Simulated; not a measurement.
AlBW, a strained cell with displaced atoms

```
W Al B
1.0
     3.26920   -0.00599    0.01944
     1.64761   -7.12364   -0.02904
    -0.01883   -0.01729   -3.16843
W Al B
2 2 2
Cartesian
  3.2173 -1.3636 -2.3180
  1.5846 -5.8314 -0.8461
  1.6642 -2.8807 -0.8008
  3.2607 -4.3274 -2.4575
  1.5847 -0.5180 -0.8448
  3.3151 -6.6478 -2.3546
```

Level: r2SCAN, no spin polarisation; 500 eV; 6×3×6 (shifted by 0, 0, 0.5 steps) mesh; fermi-dirac occupations (width 0.1 eV); the program, fixed geometry.

Q: What is the formation energy?

A: -0.25 eV an atom against the elements' usual phases (free molecules for gases, crystals otherwise, with no correction for O₂ or N₂), so it is bound against them; other compounds may still compete. Relaxing would lower it.

Q: Which atom feels the largest force, and which way?

A: The largest is on W1: 1.61 eV/Å, components (0.42, 1.20, -0.99). It makes 107° with the line to a nearest neighbour, B5 at 2.36 Å.

Q: Metal or insulator?

A: It is a metal, with about 0.51 states/eV a cell as the mean within 0.25 eV of the Fermi level, mostly W d (75 %).

Q: Is the cell too large or too small?

A: The pressure is -13.9 GPa (compression positive), so with the atoms held at these fractions the cell would first shrink; the forces are large, so a full relaxation may end otherwise. The principal stresses -16.4, -14.7, -10.5 GPa differ, so its shape would change too.

Origin: a strained cell with displaced atoms, so it need not be a known compound. Caveats: the k mesh is coarse if the cell is a metal; atoms or cell far from equilibrium.

The run behind this (6 atoms in its input) took 30 s of wall time on 2 threads (processor not recorded). The program was a development build.
